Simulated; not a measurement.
# Two states of CsTiS2

```
CELL_PARAMETERS angstrom
3.72453 6.04597 0.00000
3.72453 -6.04597 0.00000
2.09777 0.00000 -5.19217
ATOMIC_POSITIONS crystal
Ti 0.99760 0.00240 0.75000
Ti 0.00240 0.99760 0.25000
Cs 0.35530 0.64470 0.75000
Cs 0.64470 0.35530 0.25000
S 0.29660 0.08440 0.90190
S 0.91560 0.70340 0.59810
S 0.70340 0.91560 0.09810
S 0.08440 0.29660 0.40190
```

Level: r2SCAN, with U_eff = 5.37 eV on Ti d (all-electron-ortho-atomic projectors); 500 eV; 3×3×4 Γ-centred mesh; gaussian occupations (width 0.08 eV); the program, fixed geometry.

State A: Ti1 up, Ti2 down (collinear spin). State B: Ti1 up, Ti2 up (collinear spin).

Question: Compare the two self-consistent states.

Answer: State B is lower by 13.6 meV an atom at zero smearing.

| state | free energy (meV/atom) | largest moment in a small sphere (μB) | net moment (μB/cell) | gap on mesh (eV) | pressure (GPa) | largest force (eV/Å) |
| --- | --- | --- | --- | --- | --- | --- |
| A | 13.6 | 0.70 | 0.00 | 2.46 | 6.9 | 1.42 |
| B | 0.0 | 0.93 | 2.00 | 2.47 | 6.2 | 1.10 |

Origin: a known structure type with other elements, at an estimated volume, so it need not be a known compound. Caveats: an odd or shifted mesh can miss the band edges, so this level's true gap may be smaller.

Of two timed runs behind this (inputs of 8 atoms), the shorter needed 1.9 min of wall time and the longer 2.6 min, on one thread (processor not recorded). The program was a development build.
